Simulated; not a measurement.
**S-33 NMR of the central transition in SbSBr**

Cell: an entry of the Crystallography Open Database (COD), its atoms then relaxed with PBE in this cell.

Space group Pnma (No. 62); a = 8.2600, b = 3.9700, c = 9.7900 Å.

| site | Wyckoff | site symmetry | x | y | z |
| --- | --- | --- | --- | --- | --- |
| Sb | 4c | .m. | 0.1213 | 0.2500 | 0.8668 |
| S | 4c | .m. | 0.8358 | 0.2500 | 0.9535 |
| Br | 4c | .m. | 0.5152 | 0.2500 | 0.1773 |

One atom of each set is listed.

Level of theory: DFT, r2SCAN, plane waves and PAW, scalar-relativistic, 500 eV cutoff, Γ-centred 4×7×3 k-points, Fermi–Dirac smearing 0.02 eV.

S-33 has I = 3/2 and Q = -69.40 mb (Pyykkö 2018); at 35.2 T its Larmor frequency is ν₀ = 115.2 MHz. Only the quadrupole interaction is simulated: positions count from each site's isotropic chemical shift, and shift anisotropy, dipolar and J coupling are left out.

**Question.** Simulate the second-order pattern (static powder, Gaussian broadening 6 kHz) of site S (3 Sb at 2.51–2.68 Å).

**Answer.** The calculation gives C_Q = -9.98 MHz and η = 1.00, so ν_Q = 4.99 MHz and the centre of gravity lies at -250 ppm (-28.8 kHz).

offset (kHz), height and a bar:
```
   -157.5          0 
   -149.6          1 
   -141.8         16 #####
   -134.0         22 #######
   -126.1         22 #######
   -118.3         23 #######
   -110.5         24 #######
   -102.6         25 ########
    -94.8         26 ########
    -87.0         27 ########
    -79.1         29 #########
    -71.3         30 #########
    -63.5         32 ##########
    -55.6         34 ##########
    -47.8         36 ###########
    -39.9         39 ############
    -32.1         43 #############
    -24.3         48 ###############
    -16.4         56 #################
     -8.6         71 #####################
     -0.8        100 ##############################
      7.1         79 ########################
     14.9         58 #################
     22.7         30 #########
     30.6         25 ########
     38.4         23 #######
     46.2         22 ######
     54.1         20 ######
     61.9         19 ######
     69.8         14 ####
     77.6          1 
     85.4          0
```

Without spin–orbit coupling (the program notes it for Sb) the gradients can shift by some per cent, and by up to a factor of two, as the program warns.

Timing: the run behind this (12 atoms in its input) took 88 s (wall time) on one thread of Arm Neoverse V1. Command: `dft run input.yaml --threads 1 --pin off --max-ram 2560MiB --backend cpu --events-out ev --progress --plain --runs-dir out`. The host was shared, so the time is rough. The program was a development build.
